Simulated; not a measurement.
Runs of the program on Ge. It takes space group I4/mmm (No. 139, tetragonal). The conventional cell has a = 3.217 Å, b = 3.217 Å, c = 3.746 Å, α = 90.00°, β = 90.00°, γ = 90.00°. Around Ge (site symmetry 4/mmm) lie 12 Ge at 2.95 to 3.22 Å. The cell was built by a generator and needn't be a form met in nature.

```csv
task,level,cell,k mesh,gap on the mesh (eV),pressure (GPa),relaxed volume (Å³/atom)
relaxation of cell and atoms,RPBE+D4,relaxed,12 × 12 × 12,none,0.0,(a)
relaxation of cell and atoms,revPBE+D3(BJ),relaxed,12 × 12 × 12,none,0.0,18.11
phonons,LDA,as given,9 × 9 × 9,none,-,-
relaxation of cell and atoms,BLYP+D3(BJ),relaxed,12 × 12 × 12,none,0.0,23.60
relaxation of cell and atoms,BLYP+D4,relaxed,12 × 12 × 12,none,0.0,22.50
```

Alike in all rows: potentials or basis built-in PAW; no spin polarisation; cutoff (eV) 420; smearing fermi-dirac 0.05 eV.

Problem. Fill in the values left out.

Solution. (a) 17.96.

Caveats: the PAW data sets come from PBE, with cores solved anew for the run's functional, which leaves a small shift of forces and pressure; the plane-wave basis is chosen anew once the cell has moved, so the energies of steps on either side of that aren't comparable (some runs); pairwise dispersion overbinds metals, which lowers pressure and volume (some runs); the volume moved by over 15 % (some runs).

A k mesh can miss the band edges, and the runs leave out spin-orbit coupling on Ge.

A gap of «none» marks a metal or a gap under the smearing width.

Runs at the PBE level aren't shown here.

Wall times: LDA phonon run, 3.3 s; revPBE+D3(BJ) cell relaxation, 14 s; BLYP+D4 cell relaxation, 16 s; RPBE+D4 cell relaxation, 17 s; BLYP+D3(BJ) cell relaxation, 22 s. They ran on 2 threads of Arm Neoverse V2. Launch command: `dft run input.yaml --threads 2 --pin off --max-ram 5632MiB --backend cpu --events-out ev --progress --plain --runs-dir out`. Each time covers all that its run computed. The hosts were shared, so the times are rough. The program was a development build.
